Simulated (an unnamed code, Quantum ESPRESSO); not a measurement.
# The work function of Au(100), 5 layers, one monolayer of Sn on top sites, level by level, part 2 of 6

How much energy does it take to lift an electron out of Au(100), 5 layers, one monolayer of Sn on top sites, and how far do the settings matter?

Quantum ESPRESSO 7.5; plane-wave DFT, PBE, GBRV ultrasoft pseudopotentials; geometry and cross-check by the unnamed code with PAW datasets.

So far. Step 2 (Relaxation with the unnamed code): The relaxation lowers the energy by 12 meV an atom. Held were the atoms numbered 1, 2 and 3; the forces quoted are those on the free ones.

## Step 3: Self-consistent run

A dipole correction (tefield, dipfield, eamp = 0) lets each face keep its own vacuum level; its ramp sits in the vacuum at emaxpos, and symmetry is switched off.

Level of this step: plane-wave DFT, PBE, GBRV ultrasoft pseudopotentials (Quantum ESPRESSO 7.5).

scf.in

```
&control
  prefix = 'scf'
  outdir = './out'
  pseudo_dir = './pseudo'
  calculation = 'scf'
  tprnfor = .true.
  tefield = .true.
  dipfield = .true.
/
&system
  ibrav = 0
  nat = 6
  ntyp = 2
  ecutwfc = 40
  ecutrho = 200
  occupations = 'smearing'
  smearing = 'mv'
  degauss = 0.02
  edir = 3
  emaxpos = 0.97
  eopreg = 0.04
  eamp = 0.0
/
&electrons
  conv_thr = 1e-07
  mixing_beta = 0.4
  electron_maxstep = 120
  mixing_mode = 'local-TF'
/
ATOMIC_SPECIES
  Au  196.9666  au_pbe_v1.uspp.F.UPF
  Sn  118.7100  sn_pbe_v1.4.uspp.F.UPF
CELL_PARAMETERS angstrom
  2.88499566720000 0.00000000000000 0.00000000000000
  0.00000000000000 2.88499566720000 0.00000000000000
  0.00000000000000 0.00000000000000 27.16000000000000
ATOMIC_POSITIONS crystal
  Au  0.000000000000 0.000000000000 0.305596465400
  Au  0.500000000000 0.500000000000 0.380706921900
  Au  0.000000000000 0.000000000000 0.455817378500
  Au  0.500000000000 0.500000000000 0.535263125581
  Au  0.000000000000 0.000000000000 0.616229921101
  Sn  0.000000000000 0.000000000000 0.717458597678
K_POINTS automatic
  8 8 1 0 0 0
```

Run with:

```sh
OMP_NUM_THREADS=1 mpirun -n 4 pw.x -nk 4 -in scf.in > scf.out
```

What it wrote:

```text
Program PWSCF v.7.5 starts
[citation notice left out]

     Parallel version (MPI & OpenMP), running on       4 processor cores
     Number of MPI processes:                 4
     Threads/MPI process:                     1

     MPI processes distributed on     1 nodes
[...]
Current dimensions of program PWSCF are:
     Max number of different atomic species (ntypx) = 10
     Max number of k-points (npk) =  40000
     Max angular momentum in pseudopotentials (lmaxx) =  4
     Presently no symmetry can be used with electric field

     K-points division:     npool     =       4
     Subspace diagonalization in iterative solution of the eigenvalue problem:
     a serial algorithm will be used

     G-vector sticks info
     --------------------
     sticks:   dense  smooth     PW     G-vecs:    dense   smooth      PW
     Sum         481     373    121                73007    52043    9397

     Using Slab Decomposition

     bravais-lattice index     =            0
     lattice parameter (alat)  =       5.4519  a.u.
     unit-cell volume          =    1525.5158 (a.u.)^3
     number of atoms/cell      =            6
     number of atomic types    =            2
     number of electrons       =        69.00
     number of Kohn-Sham states=           42
     kinetic-energy cutoff     =      40.0000  Ry
     charge density cutoff     =     200.0000  Ry
     scf convergence threshold =      1.0E-07
     mixing beta               =       0.4000
     number of iterations used =            8  local-TF  mixing
     Exchange-correlation=  SLA  PW   PBX  PBC
                           (   1   4   3   4   0   0   0)

     celldm(1)=   5.451852  celldm(2)=   0.000000  celldm(3)=   0.000000
     celldm(4)=   0.000000  celldm(5)=   0.000000  celldm(6)=   0.000000

     crystal axes: (cart. coord. in units of alat)
               a(1) = (   1.000000   0.000000   0.000000 )
               a(2) = (   0.000000   1.000000   0.000000 )
               a(3) = (   0.000000   0.000000   9.414226 )

     reciprocal axes: (cart. coord. in units 2 pi/alat)
               b(1) = (  1.000000  0.000000  0.000000 )
               b(2) = (  0.000000  1.000000  0.000000 )
               b(3) = (  0.000000  0.000000  0.106222 )

     PseudoPot. # 1 for Au read from file:
     ./pseudo/au_pbe_v1.uspp.F.UPF
     Pseudo is Ultrasoft + core correction, Zval = 11.0
     Generated by new atomic code, or converted to UPF format
     Using radial grid of  985 points,  7 beta functions with:
                l(1) =   0
                l(2) =   0
                l(3) =   1
                l(4) =   1
                l(5) =   2
                l(6) =   2
                l(7) =   3
     Q(r) pseudized with  6 coefficients,  rinner =    1.900   1.900   1.900
                                                       1.900   1.900   1.900
                                                       1.900

     PseudoPot. # 2 for Sn read from file:
     ./pseudo/sn_pbe_v1.4.uspp.F.UPF
     Pseudo is Ultrasoft + core correction, Zval = 14.0
     Generated by new atomic code, or converted to UPF format
     Using radial grid of  891 points,  6 beta functions with:
                l(1) =   0
                l(2) =   0
                l(3) =   1
                l(4) =   1
                l(5) =   2
                l(6) =   2
     Q(r) pseudized with  8 coefficients,  rinner =    1.350   1.350   1.350
                                                       1.350   1.350

     atomic species   valence    mass     pseudopotential
     Au               11.00   196.96660     Au( 1.00)
     Sn               14.00   118.71000     Sn( 1.00)

     No symmetry found

   Cartesian axes

     site n.     atom                  positions (alat units)
         1        Au     tau(   1) = (   0.0000000   0.0000000   2.8769541  )
         2        Au     tau(   2) = (   0.5000000   0.5000000   3.5840608  )
         3        Au     tau(   3) = (   0.0000000   0.0000000   4.2911676  )
         4        Au     tau(   4) = (   0.5000000   0.5000000   5.0390878  )
         5        Au     tau(   5) = (   0.0000000   0.0000000   5.8013275  )
         6        Sn     tau(   6) = (   0.0000000   0.0000000   6.7543171  )

     number of k points=    34  Marzari-Vanderbilt smearing, width (Ry)=  0.0200
                       cart. coord. in units 2pi/alat
        k(    1) = (   0.0000000   0.0000000   0.0000000), wk =   0.0312500
        k(    2) = (   0.0000000   0.1250000   0.0000000), wk =   0.0625000
        k(    3) = (   0.0000000   0.2500000   0.0000000), wk =   0.0625000
        k(    4) = (   0.0000000   0.3750000   0.0000000), wk =   0.0625000
        k(    5) = (   0.0000000  -0.5000000   0.0000000), wk =   0.0312500
        k(    6) = (   0.1250000   0.0000000   0.0000000), wk =   0.0625000
        k(    7) = (   0.1250000   0.1250000   0.0000000), wk =   0.0625000
        k(    8) = (   0.1250000   0.2500000   0.0000000), wk =   0.0625000
        k(    9) = (   0.1250000   0.3750000   0.0000000), wk =   0.0625000
        k(   10) = (   0.1250000  -0.5000000   0.0000000), wk =   0.0625000
[...]
k(   34) = (  -0.5000000  -0.5000000   0.0000000), wk =   0.0312500

     Dense  grid:    73007 G-vectors     FFT dimensions: (  25,  25, 240)

     Smooth grid:    52043 G-vectors     FFT dimensions: (  24,  24, 216)

     Check: negative core charge=   -0.000005

     Initial potential from superposition of free atoms

     starting charge      67.9993, renormalised to      69.0000

     negative rho (up, down):  1.266E-04 0.000E+00

     Adding external electric field

     Computed dipole along edir(3) :
        Dipole               10.7398 Ry au,         27.2978 Debye
        Dipole field          0.0885 Ry au,

        Potential amp.       -8.7180 Ry
        Total length         49.2720 bohr

     Starting wfcs are   54 randomized atomic wfcs

     Self-consistent Calculation

     iteration #  1     ecut=    40.00 Ry     beta= 0.40
     Davidson diagonalization with overlap
     c_bands:  2 eigenvalues not converged
     c_bands:  2 eigenvalues not converged
     c_bands:  2 eigenvalues not converged
     c_bands:  2 eigenvalues not converged
     c_bands:  2 eigenvalues not converged
     c_bands:  1 eigenvalues not converged
     ethr =  1.00E-02,  avg # of iterations = 19.8

[...]
estimated scf accuracy    <       0.00132656 Ry

     iteration # 49     ecut=    40.00 Ry     beta= 0.40
[...]
negative rho (up, down):  8.688E-03 0.000E+00

[...]
Dipole                0.1179 Ry au,          0.2998 Debye
[...]
total energy              =    -734.12313937 Ry
     estimated scf accuracy    <       0.00058966 Ry

     iteration # 50     ecut=    40.00 Ry     beta= 0.40
[...]
negative rho (up, down):  4.667E-03 0.000E+00

[...]
Dipole                0.1057 Ry au,          0.2688 Debye
[...]
total energy              =    -734.12307971 Ry
     estimated scf accuracy    <       0.00046621 Ry

     iteration # 51     ecut=    40.00 Ry     beta= 0.40
[...]
negative rho (up, down):  2.580E-03 0.000E+00

[...]
Dipole                0.1052 Ry au,          0.2674 Debye
[...]
total energy              =    -734.12306672 Ry
     estimated scf accuracy    <       0.00015198 Ry

     iteration # 52     ecut=    40.00 Ry     beta= 0.40
[...]
negative rho (up, down):  1.190E-03 0.000E+00

[...]
Dipole                0.1043 Ry au,          0.2652 Debye
[...]
total energy              =    -734.12305726 Ry
     estimated scf accuracy    <       0.00001578 Ry

     iteration # 53     ecut=    40.00 Ry     beta= 0.40
[...]
negative rho (up, down):  3.431E-04 0.000E+00

[...]
Dipole                0.1053 Ry au,          0.2676 Debye
[...]
total energy              =    -734.12305537 Ry
     estimated scf accuracy    <       0.00000447 Ry

     iteration # 54     ecut=    40.00 Ry     beta= 0.40
[...]
negative rho (up, down):  2.236E-04 0.000E+00

[...]
Dipole                0.1048 Ry au,          0.2664 Debye
[...]
total energy              =    -734.12305539 Ry
     estimated scf accuracy    <       0.00000380 Ry

     iteration # 55     ecut=    40.00 Ry     beta= 0.40
[...]
negative rho (up, down):  1.569E-04 0.000E+00

[...]
Dipole                0.1049 Ry au,          0.2665 Debye
[...]
total energy              =    -734.12305551 Ry
     estimated scf accuracy    <       0.00000741 Ry

     iteration # 56     ecut=    40.00 Ry     beta= 0.40
[...]
negative rho (up, down):  7.417E-05 0.000E+00

[...]
Dipole                0.1052 Ry au,          0.2673 Debye
[...]
End of self-consistent calculation

          k = 0.0000 0.0000 0.0000 (  6599 PWs)   bands (ev):

   -16.8898 -16.6822 -16.3704 -16.3704 -16.2538  -5.5898  -4.4033  -3.3003
    -2.1603  -1.8004  -1.6375  -1.5959  -1.1926  -0.7306  -0.3070   0.0522
     0.3355   0.4969   0.4969   1.0286   1.0286   1.1055   1.4728   1.6899
     1.6899   1.6992   1.8685   2.1641   2.4013   2.4013   2.4226   2.6473
     2.8986   2.9997   2.9997   3.1570   5.3957   7.0496   8.3018   9.2582
     9.7243  11.1983

          k = 0.0000 0.1250 0.0000 (  6555 PWs)   bands (ev):

   -16.8409 -16.6501 -16.4016 -16.3678 -16.2790  -5.3042  -4.0617  -3.0027
    -1.9233  -1.5893  -1.4195  -1.3747  -0.9690  -0.5540  -0.1830   0.1791
     0.3003   0.3993   0.5618   0.8384   0.9189   0.9962   1.3232   1.4544
     1.5919   1.8162   1.8290   2.0380   2.1366   2.1613   2.4443   2.5873
     2.7686   2.7816   3.0350   4.0995   6.0816   7.5053   8.5791   9.5406
     9.9078  10.0203

          k = 0.0000 0.2500 0.0000 (  6551 PWs)   bands (ev):

   -16.7726 -16.5216 -16.4760 -16.3615 -16.3393  -4.4497  -3.1692  -2.3912
    -1.6745  -1.2793  -1.1842  -0.6769  -0.2351   0.0799   0.1399   0.2884
     0.3194   0.4990   0.6207   0.6645   0.7108   0.8285   1.1505   1.2468
     1.3876   1.4395   1.7903   1.8878   1.9804   2.2370   2.2935   2.4752
     2.7851   2.9536   3.5573   5.3125   6.1582   7.2598   8.8042   9.3548
     9.9008  10.4470

          k = 0.0000 0.3750 0.0000 (  6515 PWs)   bands (ev):

   -16.7425 -16.5491 -16.3990 -16.3553 -16.3538  -3.0892  -2.2657  -2.0835
    -1.6425  -1.1632  -0.9266  -0.1841  -0.1024   0.0355   0.1309   0.2443
     0.5382   0.5504   0.5742   0.8152   0.9802   1.0622   1.0878   1.5045
     1.7396   1.7547   1.9593   2.1898   2.4241   2.4691   2.7131   2.8351
     2.8438   3.0923   3.1783   4.6407   6.5178   7.0475   7.9642   8.5809
     9.5250  10.2204

          k = 0.0000-0.5000 0.0000 (  6498 PWs)   bands (ev):

   -16.7338 -16.5791 -16.4235 -16.3527 -16.2801  -2.1106  -2.0967  -1.9134
    -1.4928  -1.1325  -0.7000  -0.3332  -0.0133   0.0142   0.0469   0.1916
     0.4346   0.4831   0.5728   0.6421   0.9202   1.0392   1.3354   1.3779
     1.4437   1.8661   2.2219   2.2901   2.3899   2.6171   2.6818   2.7892
     4.4156   4.4234   4.6835   4.8747   4.9589   5.1353   7.2627   8.6714
     8.7227  10.2777

          k = 0.1250 0.0000 0.0000 (  6555 PWs)   bands (ev):

   -16.8409 -16.6501 -16.4016 -16.3678 -16.2790  -5.3042  -4.0617  -3.0027
    -1.9233  -1.5893  -1.4195  -1.3747  -0.9690  -0.5540  -0.1830   0.1791
     0.3003   0.3993   0.5618   0.8384   0.9189   0.9962   1.3232   1.4544
     1.5919   1.8162   1.8290   2.0380   2.1366   2.1613   2.4443   2.5873
     2.7686   2.7816   3.0350   4.0995   6.0816   7.5053   8.5791   9.5406
     9.9077  10.0203

[...]
the Fermi energy is     4.9044 ev

!    total energy              =    -734.12305564 Ry
     estimated scf accuracy    <       0.00000005 Ry
     smearing contrib. (-TS)   =      -0.00213405 Ry
     internal energy E=F+TS    =    -734.12092159 Ry

     The total energy is F=E-TS. E is the sum of the following terms:
     one-electron contribution =   -4356.34760310 Ry
     hartree contribution      =    2232.96595009 Ry
     xc contribution           =    -354.16883251 Ry
     ewald contribution        =    1743.42947284 Ry
     electric field correction =       0.00009110 Ry

     convergence has been achieved in  56 iterations

     negative rho (up, down):  7.417E-05 0.000E+00

     Forces acting on atoms (cartesian axes, Ry/au):

     atom    1 type  1   force =    -0.00000184   -0.00000127   -0.01379472
     atom    2 type  1   force =     0.00000096   -0.00000001   -0.00349526
     atom    3 type  1   force =    -0.00000066    0.00000089    0.01808729
     atom    4 type  1   force =    -0.00000242    0.00000018   -0.00045249
     atom    5 type  1   force =    -0.00000051    0.00000006   -0.00101286
     atom    6 type  2   force =     0.00000447    0.00000015    0.00066805

     Total force =     0.023051     Total SCF correction =     0.000548

[...]
=------------------------------------------------------------------------------=
   JOB DONE.
=------------------------------------------------------------------------------=
[key lines of the parts left out:]
Dipole field          0.0009 Ry au,
```

Read from the output:

```
free energy             : -9988.2530 eV
Fermi energy            : 4.904 eV
dipole along the normal : 0.05565 e·Å
```

The run needed 56 iterations to bring the estimated error under 1e-07 Ry; the largest force on any atom, held or free, is 0.47 eV/Å.

## Step 4: Potential by pp.x

plot_num = 11 writes the bare and Hartree potential. It leaves out exchange and correlation, which fade slowly, so it flattens close to the surface.

pot.in

```
&inputpp
  prefix = 'scf'
  outdir = './out'
  filplot = 'pot.dat'
  plot_num = 11
/
```

Run with:

```sh
OMP_NUM_THREADS=1 mpirun -n 4 pp.x -in pot.in > pot.out
```

What it wrote:

```text
[banner, memory and clock lines left out]
Program POST-PROC v.7.5 starts

          URL

     ./out/scf.save/

     IMPORTANT: XC functional enforced from input :
     Exchange-correlation= PBE
                           (   1   4   3   4   0   0   0)
     Any further DFT definition will be discarded
     Please, verify this is what you really want

     Check: negative core charge=   -0.000005

     negative rho (up, down):  7.417E-05 0.000E+00

     Adding external electric field

     Computed dipole along edir(3) :
        Dipole                0.1052 Ry au,          0.2673 Debye
        Dipole field          0.0009 Ry au,

        Potential amp.       -0.0854 Ry
        Total length         49.2720 bohr

     Calling punch_plot, plot_num =  11

     Adding external electric field

     Computed dipole along edir(3) :
        Dipole                0.1052 Ry au,          0.2673 Debye
        Dipole field          0.0009 Ry au,

        Potential amp.       -0.0854 Ry
        Total length         49.2720 bohr

     Writing data to file  pot.dat
     Message from routine chdens:
     namelist plot not found or invalid, exiting
```

Numbers from this step:

```
work function of the upper face                                       : 3.813 eV
slope of the potential above                                          : 7.00e-4 eV/Å
upper vacuum line continued to the top atoms, over the Fermi level    : 3.809 eV
work function of the lower face                                       : 5.023 eV
slope of the potential below                                          : -9.22e-5 eV/Å
lower vacuum line continued to the bottom atoms, over the Fermi level : 5.022 eV
```

The potential energy, planar mean oscillates, so the rows of the table below give means over windows of 1 Å about each position, cut where the curve ends. Its maxima inside the range that stand out by 2 % of the span (Å: eV): 8.3: -1.01, 9.3: -1.35, 10.3: -1.48, 11.3: -1.50, 12.3: -1.36, 13.5: -0.506, 14.5: -1.33, 15.6: -0.286, 16.7: -1.25, 18.0: 1.87. Its minima: 7.9: -1.62, 8.8: -2.04, 9.8: -2.42, 10.9: -2.40, 11.9: -2.35, 12.8: -2.16, 14.0: -2.13, 14.9: -2.12, 16.3: -2.12, 17.2: -1.89, 19.5: -18.9.

Electrostatic potential energy of an electron, with the sawtooth; zero at the Fermi level. The potential energy, planar mean by z; means over each step:

z (Å), potential energy, planar mean (eV) and a bar from the least value:
```
        0        4.9 ##############################
        1        5.0 ##############################
        2        5.0 ##############################
        3        5.0 ##############################
        4        5.0 ##############################
        5        5.0 ##############################
        6        4.9 ##############################
        7        3.0 ##########################
        8       -1.2 ###################
        9       -1.7 ##################
       10       -1.9 #################
       11       -1.9 #################
       12       -1.9 #################
       13       -1.5 ##################
       14       -1.6 ##################
       15       -1.6 ##################
       16       -1.3 ##################
       17       -1.5 ##################
       18        0.8 ######################
       19      -11.4 
       20      -10.7 #
       21        2.1 #########################
       22        3.7 ############################
       23        3.8 ############################
       24        3.8 ############################
       25        3.8 ############################
       26        3.8 ############################
       27        4.3 #############################
```

Electrostatic potential energy in the ca plane at fractional y = 0.000, with atoms of Au and Sn within 0.2 Å of it. With pseudopotentials it is smooth inside the atoms' cores, unlike the true potential.

Ten even steps from '0' (-47 eV) to '9' (4 eV), each cell a mean:
```
99987899789999987899788610004899999999999999
99998787789999998787789741136899999999999999
99998888899999998888899976678999999999999999
99999999999999999999999998889999999999999999
99999888999999999888999987789999999999999999
99998777899999998777899863357999999999999999
99987898789999987898788720015899999999999999
99987999889999987999788500003899999999999999
```
Columns run along c (16.0 Å, from fractional 0.37 to 0.96 of the cell; values clipped at the 3rd and 97th percentile), rows up along a (2.9 Å). Atoms in or near the plane, at fractional coordinates: Au at (0.46, 0.00), Au at (0.62, 0.00), Sn at (0.72, 0.00).

The vacuum is flat to 0.7 meV/Å, so its level is well defined. Inside the slab the curve depends on the local part of the pseudopotentials; only the vacuum level has a meaning of its own.

(Part 2 of 6 ends here.)

[Logs are printed without paths, hosts, clocks, repeated set-up lines and the standing remarks that a program may print on its own settings, such as how far it seeks lower states.]

[Hosts, paths, dates, database ids (printed as entryN), source tags and the programs' standing remarks are cut or masked in the printed files.]

[Maps of the electrostatic potential energy from the unnamed code leave out the sawtooth potential of an applied field or a dipole correction, so their vacuum need not be flat; planar profiles and work functions include it.]
